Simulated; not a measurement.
# ScAlN2: a single-point run

Aim: a sound single-point run of ScAlN2. The structure is shown as the input types it. The cell is built on a prototype (ordering on rocksalt) and needn't be the phase found in nature.

Computed with an electronic-structure code (density functional or hybrid calculation with the settings of its input, plane waves, unless a step's input says otherwise).

### Step 1. The starting structure

Symmetry: P4/mmm, No. 123, tetragonal system. The conventional cell has a = 3.045 Å, b = 3.045 Å, c = 4.319 Å, α = 90.00°, β = 90.00°, γ = 90.00°. Sc (site symmetry 4/mmm) is surrounded by 6 N at 2.15 to 2.16 Å. N (site symmetry 4/mmm) is surrounded by 4 Al at 2.15 Å and 2 Sc at 2.16 Å. Al (site symmetry 4/mmm) is surrounded by 6 N at 2.15 to 2.16 Å. Around N (site symmetry 4/mmm) lie 4 Sc at 2.15 Å and 2 Al at 2.16 Å.

Structure file:

```xyz
4
Lattice="3.0446 0.0000 0.0000 0.0000 3.0446 0.0000 0.0000 0.0000 4.3190" Properties=species:S:1:pos:R:3 pbc="T T T"
Sc    0.0000    0.0000    0.0000
N     0.0000    0.0000    2.1595
Al    1.5223    1.5223    2.1595
N     1.5223    1.5223    0.0000
```

### Step 2. The run

input.yaml

```yaml
crystal:
  lattice:
    - [3.0446085432, 0.0, 0.0]
    - [0.0, 3.0446085432, 0.0]
    - [0.0, 0.0, 4.3189807854]
  atoms:
    - { symbol: Sc, position: [0.0, 0.0, 0.0] }
    - { symbol: "N", position: [0.0, 0.0, 0.5] }
    - { symbol: Al, position: [0.5, 0.5, 0.5] }
    - { symbol: "N", position: [0.5, 0.5, 0.0] }
kpoints:
  mp_grid: { grid: [6, 6, 4] }
hamiltonian:
  xc: pbesol
scf:
  occupations: { method: gaussian, width: 1.5 }
  n_extra_bands: 5
output:
  forces: true
  stress: true
  eigenvalues: true
```

Command:

```
dft run input.yaml --threads 4 --pin off --max-ram 3686MiB --backend cpu --events-out ev --progress --plain --runs-dir out
```

**Question.** How will this run end, and is anything wrong with its input?

The run converged and reported no error. That alone doesn't make the input a sound one.

The suspect setting: scf.occupations.width is 1.5. A smearing of this width stands for electrons at many thousands of kelvin; it empties bonding states and fills antibonding ones.

To check: set scf.occupations.width to 0.05.

Run times: of two timed runs behind this (inputs of 4 atoms), the shorter took 0.63 s of wall time and the longer 0.69 s, on 4 threads of Intel Xeon Platinum 8259CL (Skylake/Cascade Lake). The hosts were shared with other jobs. The program was a development build.
